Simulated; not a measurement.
Free-standing sheet of InSe (a trial structure of the M2X2 type), relaxed with PBE+D3(BJ):

```
In Se
1.0
     4.02703    0.00000    0.00000
    -2.01352    3.48751    0.00000
     0.00000    0.00000   34.00000
In Se
2 2
Direct
  0.00000 0.00000 0.54111
  0.00000 0.00000 0.45889
  0.33333 0.66667 0.57921
  0.33333 0.66667 0.42079
```

The calculation used DFT PBE+D3(BJ), scalar-relativistic, plane waves, PAW. Settings: cutoff 420 eV, Γ-centred mesh 12×12×1 on the computed 4-atom cell, Gaussian smearing of 0.02 eV; no spin polarisation. The sheet is isolated along c (Coulomb cut-off).

For this level, the band gap on the sampled k points is 1.63 eV. The least direct gap is 1.70 eV, the ionisation potential from the Kohn-Sham band edge is 5.99 eV and the electron affinity from the Kohn-Sham band edge is 4.36 eV.

Q: What does r2SCAN give at the same atoms (12×12×1 mesh, 500 eV)?

A: Band gap on the sampled k points 2.05 eV; least direct gap 2.11 eV; ionisation potential from the Kohn-Sham band edge 6.29 eV; electron affinity from the Kohn-Sham band edge 4.24 eV.

Q: What does HSE06+D3(BJ) give at the same atoms (6×6×1 mesh, 420 eV)?

A: Band gap on the sampled k points 2.41 eV; least direct gap 2.47 eV; ionisation potential from the Kohn-Sham band edge 6.54 eV; electron affinity from the Kohn-Sham band edge 4.13 eV.

Q: What does PBE+D3(BJ) with spin-orbit coupling give at the same atoms (12×12×1 mesh, 420 eV)?

A: Band gap on the sampled k points 1.60 eV; least direct gap 1.64 eV; ionisation potential from the Kohn-Sham band edge 5.96 eV; electron affinity from the Kohn-Sham band edge 4.36 eV.

Cost: 4 runs of about 58 core-minutes in all, on Intel Xeon Platinum 8259CL (Skylake/Cascade Lake), Intel Xeon Platinum 8375C (Ice Lake), Intel Xeon Processor @ 2.50GHz (Skylake/Cascade Lake) (shared hosts).